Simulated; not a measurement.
# ScPd3: what a change of element does

Method: PBE, scalar-relativistic; spin polarisation where moments were expected; PAW, 420 eV, Gaussian smearing of 0.05 eV.

ScPd3 was relaxed to zero pressure in the AuCu3-type structure.

The structure is cubic, space group Pm-3m (No. 221). Conventional cell: a = 4.006 Å, b = 4.006 Å, c = 4.006 Å, α = 90.00°, β = 90.00°, γ = 90.00°. Sc (site symmetry m-3m) has 12 Pd at 2.83 Å as nearest neighbours. Pd (site symmetry 4/mmm) has 4 Sc at 2.83 Å and 8 Pd at 2.83 Å as nearest neighbours. Neighbours are those within 15 % of a site's shortest distance, so a longer bond may be listed from one end only.

Results for ScPd3: a (Å) 4.006, V (Å³/atom) 16.07, shortest unlike bond (Å) 2.83, gap (eV) metal, B0 (GPa) 146, E_f (eV/atom) -0.85.

Task: All Pd is replaced by Pt and the cell relaxed again in the same space group. What comes out?

Result: ScPt3: a (Å) 4.006, V (Å³/atom) 16.08, shortest unlike bond (Å) 2.83, gap (eV) metal, B0 (GPa) 195, E_f (eV/atom) -1.04.

The volume changes by 0.0 %, or 0.0 % in mean length, and the shortest unlike bond by 0.00 Å. The bulk modulus goes from 145.9 to 195.5 GPa. The formation energy moves by -0.19 eV/atom, so ScPt3 is the more strongly bound against its own elements. Pt has 32 electrons more than Pd, yet its cell differs by only 0.0 % in volume: the lanthanide contraction and relativistic effects offset the extra shell.

Spin–orbit coupling is left out, which matters for the heaviest elements here. E_f is the formation energy from the elements run alike, at 0 K, without zero-point energy; it is good to about 0.01 eV/atom as a calculation.

All runs used the PAW datasets of the set soft_2.

Timing: 16 of the runs behind this (PBE single point; inputs of 4 atoms) needed 2 to 22 s of wall time each (median 2.1 s), on 2 threads of Arm Neoverse V1. Launch command: `dft run input.yaml --threads 2 --pin off --max-ram 2662MiB --backend cpu --events-out ev --progress --plain --runs-dir out`. The hosts were shared with other jobs. The program was a development build.
